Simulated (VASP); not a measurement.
# VASP 6.6.1 run: BeSe

INCAR

```
LWAVE = .FALSE.
PSTRESS = 200
NELM = 91
PREC = Accurate
NSW = 40
EDIFF = 1E-7
EDIFFG = -5E-3
ISIF = 4
IBRION = 2
LCHARG = .FALSE.
ENCUT = 600
SIGMA = 0.02
ISMEAR = -1
GGA = CA
LREAL = Auto
NBANDS = 11
LASPH = .TRUE.
```

KPOINTS

```
KPOINTS created by Atomic Simulation Environment
0
Gamma
8 8 8
0 0 0
```

POSCAR

```
Be Se
 1.0000000000000000
     0.0000000000000000    2.5889072756181974    2.5889072756181974
     2.5889072756181974    0.0000000000000000    2.5889072756181974
     2.5889072756181974    2.5889072756181974    0.0000000000000000
 Be  Se
   1   1
Cartesian
  0.0000000000000000 -0.0000000000000000 -0.0000000000000000
  1.2944536378090987  1.2944536378090987  1.2944536378090987
```

The recommended LDA PAW datasets give the neutral cell 8 valence electrons.

Command

```
mpirun -np 1 vasp_std
```

OSZICAR

```
N       E                     dE             d eps       ncg     rms          rms(c)
DAV:   1     0.225157993585E+02    0.22516E+02   -0.38060E+03   638   0.677E+02
DAV:   2    -0.877516521018E+01   -0.31291E+02   -0.29545E+02   869   0.112E+02
DAV:   3    -0.101508695828E+02   -0.13757E+01   -0.13731E+01   808   0.239E+01
DAV:   4    -0.101574191277E+02   -0.65495E-02   -0.65492E-02   760   0.185E+00
DAV:   5    -0.101574383661E+02   -0.19238E-04   -0.19238E-04   783   0.101E-01    0.342E+00
DAV:   6    -0.100385964218E+02    0.11884E+00   -0.63137E-02   709   0.116E+00    0.207E+00
DAV:   7    -0.998772974778E+01    0.50867E-01   -0.10190E-01   750   0.149E+00    0.237E-01
DAV:   8    -0.998783174720E+01   -0.10200E-03   -0.24593E-03   701   0.289E-01    0.650E-02
DAV:   9    -0.998784577729E+01   -0.14030E-04   -0.74987E-05   787   0.587E-02    0.312E-02
DAV:  10    -0.998784459251E+01    0.11848E-05   -0.64220E-06   736   0.107E-02    0.888E-03
DAV:  11    -0.998784538197E+01   -0.78946E-06   -0.52365E-07   743   0.438E-03    0.394E-03
DAV:  12    -0.998784535902E+01    0.22951E-07   -0.55625E-08   441   0.127E-03
   1 F= -.56557411E+01 E0= -.56557411E+01  d E =-.565574E+01
```

From OUTCAR

```
k-points           NKPTS =     29   k-points in BZ     NKDIM =     29   number of bands    NBANDS=     11

   NELECT =       8.0000    total number of electrons

   dimension x,y,z NGX =    30 NGY =   30 NGZ =   30
   dimension x,y,z NGXF=    60 NGYF=   60 NGZF=   60

  energy-cutoff  :      600.00
  volume of cell :       34.70
      direct lattice vectors                 reciprocal lattice vectors
     0.000000000  2.588907276  2.588907276    -0.193131676  0.193131676  0.193131676
     2.588907276  0.000000000  2.588907276     0.193131676 -0.193131676  0.193131676
     2.588907276  2.588907276  0.000000000     0.193131676  0.193131676 -0.193131676

 k-points in reciprocal lattice and weights: KPOINTS created by Atomic Simulation Env
   0.00000000  0.00000000  0.00000000       0.002
   0.12500000  0.00000000  0.00000000       0.016
   0.25000000  0.00000000  0.00000000       0.016
   0.37500000  0.00000000  0.00000000       0.016
   0.50000000  0.00000000  0.00000000       0.008
   0.12500000  0.12500000  0.00000000       0.012
   0.25000000  0.12500000  0.00000000       0.047
   0.37500000  0.12500000  0.00000000       0.047
   ...

 E-fermi :   3.5948

 k-point     1 :       0.0000    0.0000    0.0000
  band No.  band energies     occupation
      1     -10.5592      2.00000
      2       3.1308      2.00000
      3       3.1308      2.00000
      4       3.1308      2.00000
      5       7.1796      0.00000
      6       8.0730      0.00000
      7       8.0730      0.00000
      8       8.0730      0.00000
      9      14.8661      0.00000
     10      15.6216      0.00000
     11      15.6216      0.00000

 k-point     2 :       0.1250    0.0000    0.0000
  band No.  band energies     occupation
      1     -10.4108      2.00000
      2       1.8261      2.00000
      3       2.9251      2.00000
      4       2.9251      2.00000
      5       7.4878      0.00000
      6       8.4128      0.00000
      7       8.4128      0.00000
      8       9.0957      0.00000
      9      14.6499      0.00000
     10      14.6499      0.00000
     11      15.0270      0.00000

 k-point     3 :       0.2500    0.0000    0.0000
  band No.  band energies     occupation
      1     -10.0082      2.00000
      2      -0.2270      2.00000
      3       2.5203      2.00000
      4       2.5203      2.00000
      5       7.4451      0.00000
      6       8.9480      0.00000
      7       8.9480      0.00000
      8      11.2063      0.00000
      9      14.3144      0.00000
     10      14.3144      0.00000
     11      14.8914      0.00000

 k-point     4 :       0.3750    0.0000    0.0000
  band No.  band energies     occupation
      1      -9.5146      2.00000
      2      -1.8393      2.00000
      3       2.1969      2.00000
      4       2.1969      2.00000
      5       7.3537      0.00000
      6       9.0654      0.00000
      7       9.0654      0.00000
      8      12.6061      0.00000
      9      15.2014      0.00000
     10      15.5318      0.00000
     11      15.5318      0.00000

 k-point     5 :       0.5000    0.0000    0.0000
  band No.  band energies     occupation
      1      -9.2687      2.00000
      2      -2.4718      2.00000
      3       2.0792      2.00000
      4       2.0792      2.00000
      5       7.3156      0.00000
      6       9.0200      0.00000
      7       9.0200      0.00000
      8      12.8494      0.00000
      9      16.2635      0.00000
     10      17.2118      0.00000
     11      17.2118      0.00000

 ...

  Total       -0.8669011     -0.8669011     -0.8669011     -0.0000000      0.0000000     -0.0000000
  in kB      -40.0221699    -40.0221699    -40.0221699     -0.0000000      0.0000000     -0.0000000
  external PRESSURE =    -240.0221699 kB  Pullay stress =     200.0000000 kB

 POSITION                                       TOTAL-FORCE (eV/Angst)
 -----------------------------------------------------------------------------------
      0.00000      0.00000      0.00000         0.000000     -0.000000      0.000000
      1.29445      1.29445      1.29445        -0.000000      0.000000     -0.000000
 -----------------------------------------------------------------------------------
    total drift:                                0.000000      0.000000     -0.000000

  FREE ENERGIE OF THE ION-ELECTRON SYSTEM (eV)
  ---------------------------------------------------
  free  energy   TOTEN  =        -9.9878453590 eV

  energy  without entropy=       -9.9878453590  energy(sigma->0) =       -9.98784536
```

It converged. Results: relaxed cell vector lengths 3.661, 3.661, 3.661 Å; relaxed cell volume 34.70 Å³.

On sound settings the LDA relaxation ends at 32.92 Å³.

The run took about 22 s on one core of a shared host (Intel Xeon Platinum 8488C) and held 0.14 GiB at most.
